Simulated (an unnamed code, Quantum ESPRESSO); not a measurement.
# The valence band of La2O3 as photoemission sees it

Aim: the valence spectrum of La2O3 from He I to hard X-rays, and which orbitals make each feature.

Method: DFT, PBE, plane-wave PAW, default files, scalar-relativistic, in the first sound run; inputs show where later runs differ, in the unnamed code and Quantum ESPRESSO 7.5.

### Step 1. Starting point

Symmetry: P-3m1, No. 164, trigonal system. The conventional cell has a = 3.931 Å, b = 3.931 Å, c = 6.112 Å, α = 90.00°, β = 90.00°, γ = 120.00°. Nearest to La lie 7 O at 2.36 to 2.72 Å. O has 6 La at 2.72 Å nearest. O has 4 La at 2.36 to 2.44 Å nearest. Farther neighbours and most contacts between anions are not listed.

### Step 2. The base run

First the ground state, then the DOS by atom and shell, which the cross sections turn into spectra. The DOS is taken on a denser mesh than the density.

File input.yaml:

```yaml
crystal:
  lattice:
    - [3.930777878, 0.0, 0.0]
    - [-1.965388939, 3.404153499, 0.0]
    - [0.0, 0.0, 6.11195352]
  atoms:
    - { symbol: La, position: [0.3333333333, 0.6666666667, 0.24623568] }
    - { symbol: La, position: [0.6666666667, 0.3333333333, 0.75376432] }
    - { symbol: O, position: [0.0, 0.0, 0.0] }
    - { symbol: O, position: [0.3333333333, 0.6666666667, 0.64589065] }
    - { symbol: O, position: [0.6666666667, 0.3333333333, 0.35410935] }
kpoints:
  mp_grid: { grid: [6, 6, 4] }
  band_path:
    path:
      - [[0.0, 0.0, 0.0], [0.5, 0.0, 0.0], [0.333333, 0.333333, 0.0], [0.0, 0.0, 0.0], [0.0, 0.0, 0.5], [0.5, 0.0, 0.5], [0.333333, 0.333333, 0.5], [0.0, 0.0, 0.5]]
      - [[0.5, 0.0, 0.5], [0.5, 0.0, 0.0]]
      - [[0.333333, 0.333333, 0.5], [0.333333, 0.333333, 0.0]]
    npoints: 10
scf:
  occupations: { method: fermi_dirac, width: 0.02 }
  n_extra_bands: 14
hamiltonian:
  xc: pbe
  pseudopotentials: { kind: paw }
output:
  forces: true
  stress: true
  dos:
    projected: true
    de: 0.05
    e_range: [-36, 12]
    nscf_kmesh: { grid: [12, 12, 8] }
  fatbands: true
```

Run with:

```
dft run input.yaml --threads 4 --pin off --max-ram 8192MiB --backend cpu --events-out ev --progress --plain --runs-dir out
```

Numbers of over 12 decimals in the logs are rounded to 6 here.

Output:

```text
La: projections on atomic orbitals take those of the free atom [Kr 4d10] 4f0 5s2 5p6 5d1 6s2, of charge +0.00 (hamiltonian.pseudopotentials.projection_atoms); the dataset's partial waves leave at most 1.9e-5 of an orbital's norm unspanned inside its sphere
scf.n_extra_bands = 14 over 20 filled bands (N_el = 40.0): the run solves 34 bands
Engine: dft, aarch64-unknown-linux-gnu
Pseudopotentials: kind: paw
Pseudopotential: La, paw, valence charge 11, recommended cutoff 420 eV (normal), La.paw
Pseudopotential: O, paw, valence charge 6, recommended cutoff 420 eV (normal), O.paw
Functional definition: PBE
  parameter kappa = 0.804
  parameter beta = 0.066725
  exchange = pbe_x(kappa = kappa, mu = beta*pi^2/3)
  correlation = pbe_c(beta = beta)
Crystal: 5 atoms, lattice volume = 81.784 Å³
Basis set: ecut = 420 eV, 1641 PW (Γ), exchange–correlation on 54×54×90 points (8 copies of the dense FFT grid, shifted against one another)
Bands: 34, of which v1, the nominal top of the filled ones, is band 20 counted from 1 (19 counted from 0)
Symmetry: 12 space group operations
Space group: P-3m1 (ITA 164), of the structure as read, at distance tolerance 4.3e-5 Å
k-points: 24 of 144
Non-local potential: La, projectors of the file, l = 0: 3, l = 1: 2, l = 2: 2, l = 3: 3
Non-local potential: O, projectors of the file, l = 0: 2, l = 1: 2, l = 2: 1
PAW form: soft (Blöchl's): semilocal exchange-correlation on the pseudo side does not see the compensation charge
PAW one-centre angular grid: La, 590 points (default); XC on 64 Gauss nodes
PAW one-centre angular grid: O, 110 points (default); XC on 64 Gauss nodes
Initial density: superposition of atomic densities (neutral atoms: chi_scale 0, normalization atom), corrected by the library's trained network
Initial wavefunctions: pseudopotential atomic-orbital guess
Functional: x = pbe(κ = 0.804, μ = 0.219515), c = pbe(β = 0.066725)
SCF iter   1: F=—  HF=-14212.060094 eV  |F-HF|=—  |Δ(HF+E_count)|=         —  Δρ=2.28e-3  dr2=4.39e-3  ethr=1.77e-3  ⟨swp⟩=4.3  Hψ=3081  notcnv=0  defer=1
preconditioner: auto → Resta (q_TF=auto, 2.422 Å⁻¹)  ε∞=4.6  [insulator: Δε(μ)=3.878 eV  Ē_g=12.940 eV  σ=0.020 eV  W_gap=1.00  n_scr=22 (ndim 8)  ℏωp=24.6 eV  f_vac=0.023  D(μ)=0.00/eV (n_scr^D=0)  ε∞_Penn≈4.6]
SCF iter   2: F=—  HF=-14212.059576 eV  |F-HF|=—  |Δ(HF+E_count)|=   5.18e-4  Δρ=1.40e-3  dr2=8.93e-4  ethr=1.10e-5  ⟨swp⟩=2.0  Hψ=1572  notcnv=0  defer=95
SCF iter   3: F=—  HF=-14212.060029 eV  |F-HF|=—  |Δ(HF+E_count)|=   4.53e-4  Δρ=6.57e-4  dr2=3.59e-4  ethr=2.23e-6  ⟨swp⟩=2.0  Hψ=1027  notcnv=0  defer=95
SCF iter   4: F=—  HF=-14212.060201 eV  |F-HF|=—  |Δ(HF+E_count)|=   1.72e-4  Δρ=1.08e-4  dr2=8.16e-6  ethr=8.97e-7  ⟨swp⟩=2.8  Hψ=1033  notcnv=0  defer=95
SCF iter   5: F=—  HF=-14212.060185 eV  |F-HF|=—  |Δ(HF+E_count)|=   1.66e-5  Δρ=5.07e-5  dr2=2.06e-6  ethr=2.04e-8  ⟨swp⟩=2.1  Hψ=991  notcnv=0  defer=95
SCF iter   6: F=—  HF=-14212.060185 eV  |F-HF|=—  |Δ(HF+E_count)|=   3.84e-7  Δρ=3.01e-5  dr2=5.38e-7  ethr=5.16e-9  ⟨swp⟩=2.0  Hψ=1033  notcnv=0  defer=95
SCF iter   7: F=-14212.060185 eV  HF=-14212.060185 eV  |F-HF|=3.07e-8  |Δ(HF+E_count)|=   2.19e-8  Δρ=6.10e-6  dr2=2.69e-8  ethr=2.50e-10  ⟨swp⟩=7.9  Hψ=3759  notcnv=0
SCF 1 converged in 7 iterations: F = -14212.060185 eV  dr2 = 2.69e-8
  greatest PAW one-centre occupation: 0.973 electrons in one spin orbital (limit 2), on the La atom at site 1 (counted from 0), in its partial waves of l = 0
NSCF: frozen V_eff on 93 k-points
NSCF: frozen V_eff on 131 k-points
SCF converged after 7 iterations
Free energy (F): -14212.060185 eV
Harris-Foulkes:  -14212.060185 eV  (|F-HF|=3.07e-8)
Internal energy: -14212.060185 eV  (E = F + TS)
E sigma→0 (E₀):  -14212.060185 eV
Fermi energy:    11.639275 eV
--- Per-component energies (eV) ---
  E_band       = -6.405141
  E_kinetic    = 912.934224
  E_local      = -1532.903207  (includes V_loc(G=0)·N_el)
  E_nonlocal   = 336.615611
  E_hartree    = 547.315338
  E_xc         = -503.632471
  E_vxc        = -582.212701  (∫ρ·V_xc dr)
  E_paw        = -11307.954428  (= ΣΔE_a)
  E_vpaw       = -235.474674  (= ΣTr[D̂ρ^β])
  E_aug_tail   = 0.007195  (compensation charges beyond the density's cutoff)
  E_ewald      = -2664.442448
  E_smearing   = -0.000000  (= −TS)
  E_closure    = 0.000000  (closes the sum)
  Σ components = -14212.060185   (vs F -14212.060185, Δ=0.00e0)
--- Forces (eV/Å), atoms counted from 1 ---
  atom   1  La    -0.00000000     0.00000000    -0.01608288
  atom   2  La     0.00000000    -0.00000000     0.01608288
  atom   3  O      0.00000000    -0.00000000     0.00000000
  atom   4  O      0.00000000    -0.00000000     0.00713064
  atom   5  O      0.00000000     0.00000000    -0.00713064
  max |Σ_I F_I| component: 3.76e-17 eV/Å
--- Stress (GPa, compression-positive) ---
        1.806622      -0.000000      -0.000000
       -0.000000       1.806622      -0.000000
       -0.000000       0.000000       2.072511
  P = ⅓ Tr σ = 1.8953 GPa (18.953 kbar)
--- Band table (eV; the first three rows and the last of 24) ---
  k-point 0: bands = [... 16 lower, 8.0512, 9.3278, 9.3278, 9.5904, 13.9924, 14.2808, 14.2808, 14.8587, ... 10 higher]
  k-point 1: bands = [... 16 lower, 8.4163, 9.2947, 9.3731, 9.3731, 14.1283, 14.3412, 14.3412, 14.8332, ... 10 higher]
  k-point 2: bands = [... 16 lower, 8.6997, 8.9252, 9.4245, 9.4245, 14.3519, 14.3960, 14.3960, 14.6287, ... 10 higher]
  k-point 23: bands = [... 16 lower, 9.1507, 9.4341, 9.4341, 9.4832, 13.9464, 14.5202, 14.5811, 14.5811, ... 10 higher]
```

Run time: 11 s. Hardware: 4 threads of Arm Neoverse N1, shared host; peak memory 0.46 GiB; 42 s of CPU time.

In the SCF lines HF is the Harris–Foulkes energy and dr2 the Hartree energy of the density residual, in eV; the loop may stop once dr2 is under the threshold and the program's other checks hold. Hψ counts applications of the Hamiltonian.

Numbers from this step:

* free energy: -14212.0602 eV
* Fermi energy: 11.64 eV
* symmetry operations: 12
* pressure: 1.895 GPa
* gap on the k-mesh: 3.841 eV
* zero of energy: valence-band maximum
* share of occupied states in no projected shell: 0.0021 of the occupied states in the window
* gap on the path: 3.841 eV
* least direct gap on the path: 3.966 eV
* valence top on path: 0 eV

The electronic bands at the labelled points (eV, zero at the valence-band maximum; v1 is the highest filled band, c1 the lowest empty one):

```csv
point,v4,v3,v2,v1,c1,c2,c3,c4
Γ,-1.66,-0.39,-0.39,-0.12,4.28,4.57,4.57,5.15
halfway,-0.98,-0.89,-0.38,-0.23,4.19,4.64,4.89,5.19
M,-0.74,-0.66,-0.41,-0.30,3.84,4.66,5.09,5.14
halfway,-0.80,-0.66,-0.48,-0.33,3.90,4.59,4.95,5.02
K,-0.82,-0.82,-0.79,-0.11,3.85,4.70,4.70,4.93
halfway,-0.92,-0.79,-0.56,-0.18,4.18,4.55,4.95,5.13
Γ,-1.66,-0.39,-0.39,-0.12,4.28,4.57,4.57,5.15
halfway,-1.30,-0.42,-0.34,-0.34,4.42,4.63,4.63,5.12
A,-1.01,-0.79,-0.29,-0.29,4.64,4.68,4.68,4.92
halfway,-1.29,-0.54,-0.31,-0.11,4.41,4.80,4.84,5.00
L,-0.96,-0.71,-0.37,0.00,4.37,4.59,4.99,5.13
halfway,-0.85,-0.59,-0.18,-0.07,4.41,4.51,4.96,5.05
H,-0.56,-0.28,-0.28,-0.23,4.23,4.81,4.87,4.87
halfway,-1.08,-0.58,-0.27,-0.10,4.48,4.67,4.87,5.05
A,-1.01,-0.79,-0.29,-0.29,4.64,4.68,4.68,4.92
jump to L,-0.96,-0.71,-0.37,0.00,4.37,4.59,4.99,5.13
halfway,-0.86,-0.55,-0.39,-0.20,4.07,4.67,5.04,5.15
M,-0.74,-0.66,-0.41,-0.30,3.84,4.66,5.09,5.14
jump to H,-0.56,-0.28,-0.28,-0.23,4.23,4.81,4.87,4.87
halfway,-0.69,-0.48,-0.48,-0.16,4.01,4.80,4.80,4.89
K,-0.82,-0.82,-0.79,-0.11,3.85,4.70,4.70,4.93
```

Of the projections kept (La s, La p, La d, La f, O s, O p, not projected), the largest for each band there; the rest of the weight can lie on other orbitals:

```csv
point,v4,v3,v2,v1,c1,c2,c3,c4
Γ,O p 0.76,O p 0.86,O p 0.86,O p 0.89,La f 0.55,La d 0.56,La d 0.56,La f 0.36
M,O p 0.87,O p 0.83,O p 0.87,O p 0.88,La d 0.59,La f 0.80,La f 0.99,La f 0.74
K,O p 0.79,O p 0.79,O p 0.82,O p 0.87,La d 0.73,La f 0.62,La f 0.62,La f 0.99
Γ,O p 0.76,O p 0.86,O p 0.86,O p 0.89,La f 0.55,La d 0.56,La d 0.56,La f 0.36
A,O p 0.83,O p 0.81,O p 0.88,O p 0.88,La f 0.85,La f 0.63,La f 0.63,La f 0.71
L,O p 0.84,O p 0.83,O p 0.85,O p 0.92,La f 0.55,La f 0.59,La f 0.96,La f 0.96
```

The DOS has structure finer than the step of the table below, so its rows give means over 2 eV, whole bins alone (the curve runs from -31.3 to 5.31 eV). Peaks (eV: height): total -29.6: 22.2, -13.3: 13.8, -0.3: 11.6, 4.6: 10.8; O 2p -2.5: 5.13, -2.0: 6.98, -1.2: 5.40, -0.3: 10.1; La 5p -17.2: 2.23, -13.3: 13.0, -11.6: 3.63; La 5d -2.5: 1.85, -2.0: 2.20, 4.4: 1.77, 4.6: 3.38; O 2s -17.2: 5.11, -15.5: 3.92, -13.0: 1.46, -11.6: 1.32.

* holds the states left over by the projection beside any projected weight of its own. The DOS by E, zero at the valence-band maximum; means over each step; 7 of 9 lines; values in states/eV/cell:

```csv
E (eV),total,O 2p,La 5p,La 5d,O 2s,La 6p*,La 4f
-30,2.00,0.0345,3.5e-4,0.0509,0.00808,0,9.3e-4
-28,0,0,0,0,0,0,0
-26,0,0,0,0,0,0,0
-24,0,0,0,0,0,0,0
-22,0,0,0,0,0,0,0
-20,0,0,0,0,0,0,0
-18,1.32,0.00824,0.348,0.112,0.785,0,0.00650
-16,1.68,0.0143,0.296,0.166,1.09,0,0.00991
-14,3.61,0.174,3.28,0.0424,0.101,0,0.00384
-12,2.39,0.0507,1.73,0.0426,0.550,6.7e-4,0.00777
-10,0,0,0,0,0,0,0
-8,0,0,0,0,0,0,0
-6,0,0,0,0,0,0,0
-4,2.4e-4,1.5e-4,0,6.2e-5,0,1.1e-6,0
-2,5.41,3.95,0,1.00,0.0177,0.165,0.125
0,3.59,3.05,0,0.209,0.00792,0.143,0.152
2,0,0,0,0,0,0,0
4,2.99,0.127,0,0.910,0.00717,0.0494,1.87
```

Simulated valence spectra by photon energy, shown to 13 eV, since a deeper line would dwarf them at some energies; the 100 % can be that line's tail at the edge; this run's widths, added to any smearing of the DOS itself: Gaussian 0.15 eV, Lorentzian 0.2 eV. Table of intensity by binding energy, zero at the valence-band maximum; values in % of the maximum within 13 eV:

```csv
binding energy (eV),21.2 eV,40.8 eV,1486.7 eV,5950 eV
-1.0,1.97,1.89,0.352,0.108
-0.5,4.51,4.41,0.722,0.181
0.0,35.3,35.5,4.79,0.862
0.5,97.2,95.3,14.7,2.95
1.0,60.8,56.4,10.3,2.50
1.5,71.7,63.9,13.3,3.68
2.0,94.0,76.8,19.4,5.88
2.5,57.3,45.4,12.5,4.05
3.0,7.62,6.17,1.71,0.600
3.5,2.34,1.98,0.560,0.225
4.0,1.29,1.12,0.351,0.167
4.5,0.834,0.745,0.271,0.150
5.0,0.592,0.544,0.237,0.149
5.5,0.444,0.422,0.224,0.156
6.0,0.346,0.344,0.226,0.170
6.5,0.278,0.293,0.238,0.191
7.0,0.229,0.258,0.261,0.219
7.5,0.192,0.238,0.297,0.257
8.0,0.163,0.228,0.348,0.310
8.5,0.140,0.229,0.423,0.385
9.0,0.122,0.244,0.537,0.495
9.5,0.107,0.280,0.720,0.671
10.0,0.0950,0.356,1.05,0.982
10.5,0.0848,0.534,1.76,1.66
11.0,0.0761,1.18,4.29,4.02
11.5,-,11.2,43.6,40.4
12.0,-,14.1,53.1,49.4
12.5,-,7.43,27.5,26.4
```

Maxima picked by a test of local sharpness, so broad peaks and shoulders can be missing; peaks within 0.45 eV of a curve's cut are left out. Valence peaks, by row:

```csv
photon energy (eV),binding energy (eV),height (% of the maximum within 13 eV),main shell,its share (%)
21.2,1.919,96.79,O 2p,73.23
21.2,1.319,71.47,O 2p,83.46
21.2,0.3695,100,O 2p,92.75
40.8,17.17,17.37,O 2s,52.62
40.8,15.52,11.66,O 2s,59.54
40.8,13.32,41.88,La 5p,84.44
40.8,11.77,15.32,La 5p,73.75
40.8,1.919,79.77,O 2p,90.43
40.8,1.269,65.67,O 2p,92.62
40.8,0.3695,100,O 2p,94.39
1487,29.57,144.3,La 5s,98.07
1487,17.17,60.94,O 2s,52.66
1487,15.52,39.19,O 2s,62.2
1487,13.27,155.7,La 5p,97.45
1487,11.72,58.96,La 5p,82.06
1487,1.969,19.75,La 5d,64.11
1487,0.4695,14.85,O 2p,41.03
5950,29.57,201.2,La 5s,99.31
5950,17.17,39.53,La 5p,65.13
5950,15.52,22.42,La 5p,53.17
5950,13.27,160.8,La 5p,99.16
5950,11.77,54.71,La 5p,92.96
5950,1.969,5.963,La 5d,77.58
```

The intensity has structure finer than the step of the table below, so its rows give means over 2 eV, whole bins alone (the curve runs from -31.3 to 1.41 eV). Peaks (eV: height): O K -0.5: 99.9; O K, E along x -0.5: 99.0; O K, E along y -0.5: 99.0; O K, E along z -0.5: 102.

Shapes are the site's partial DOS without matrix elements, which overweights lines from ligand s bands. Intensity against emission energy less the core level's binding energy, zero at the valence-band maximum; means over each step; values in % of the unpolarised maximum:

```csv
emission energy less the core level's binding energy (eV),O K,"O K, E along x","O K, E along y","O K, E along z"
-30,0.564,0.622,0.622,0.449
-28,0.0647,0.0701,0.0701,0.0541
-26,0.0146,0.0150,0.0150,0.0139
-24,0.0155,0.0157,0.0157,0.0150
-22,0.0187,0.0190,0.0190,0.0182
-20,0.0251,0.0256,0.0256,0.0242
-18,0.159,0.164,0.164,0.151
-16,0.325,0.338,0.338,0.299
-14,2.70,2.96,2.96,2.19
-12,1.38,1.46,1.46,1.21
-10,0.123,0.125,0.125,0.119
-8,0.157,0.157,0.157,0.157
-6,0.329,0.327,0.327,0.333
-4,2.71,2.62,2.62,2.90
-2,68.0,68.4,68.4,67.3
0,54.2,53.5,53.5,55.6
```

Shapes are the site's partial DOS without matrix elements, which overweights lines from ligand s bands. Emission peaks, by row:

```csv
line,energy (eV),height (%)
O K,-13.37,5.724
O K,-1.719,88.46
O K,-0.5195,100
"O K, E along x",-13.37,6.277
"O K, E along x",-1.669,91
"O K, E along x",-0.5195,99.34
"O K, E along y",-13.37,6.277
"O K, E along y",-1.669,91
"O K, E along y",-0.5195,99.34
"O K, E along z",-1.869,85.13
"O K, E along z",-0.4695,101.8
```

The spectra weight each projected shell by its atomic cross section (Dirac–Hartree–Slater) and angular factor, for unpolarised light with the analyser at 45° from the beam. Broadening, on top of any smearing of the DOS itself: a Gaussian of 0.15 eV and a Lorentzian of 0.2 eV plus 0 times the binding energy (full widths), Fermi edge at 300 K. Curves are cut 10 eV under the photon energy, above any shell that the free atom's threshold puts out of reach, or at the lower edge of the window: 11.2 eV at 21.2 eV, 28.6 eV at 40.8 eV, 31.3 eV at 1486.7 eV and 31.3 eV at 5950 eV. A star in tables and legends marks shells that hold the states left over by the projection (0.2 % of the filled ones), a stand-in for orbitals that the files don't project on. Dipole terms alone, which is rough above 3 keV; no background, satellites or final-state effects.

Share of each shell in the spectrum's area (%), by photon energy:

```csv
shell,21.2 eV,40.8 eV,1486.7 eV,5950 eV
La 5s,0.0,0.0,17.6,27.0
La 5p,0.0,17.6,55.2,63.2
La 5d,17.9,4.5,7.0,2.8
La 4f,0.3,2.2,1.9,0.1
O 2s,0.0,5.6,14.4,5.8
O 2p,81.7,70.0,3.4,0.4
```

Cross sections used, in Mb an electron:

```csv
shell,21.2 eV,40.8 eV,1486.7 eV,5950 eV
La 5s,-,-,0.0016,1.2e-4
La 5p,-,0.55,0.0016,8.5e-5
La 5d,3.4,0.48,6.5e-4,1.2e-5
La 4f,0.28,1.1,8.8e-4,3.1e-6
O 2s,-,0.40,9.4e-4,1.8e-5
O 2p,2.7,1.6,6.3e-5,3.1e-7
```

At this level the gap is 3.84 eV on the path.

(Continued in part 2 of 8.)

[Logs are printed without paths, hosts, clocks, repeated set-up lines and the standing remarks that a program may print on its own settings, such as how far it seeks lower states.]

[Hosts, paths, dates, database ids (printed as entryN), source tags and the programs' standing remarks are cut or masked in the printed files.]

[Maps of the electrostatic potential energy from the unnamed code leave out the sawtooth potential of an applied field or a dipole correction, so their vacuum need not be flat; work functions include it.]

[Peak lists hold at most the 14 tallest peaks of each spectrum; further lines can be left out.]
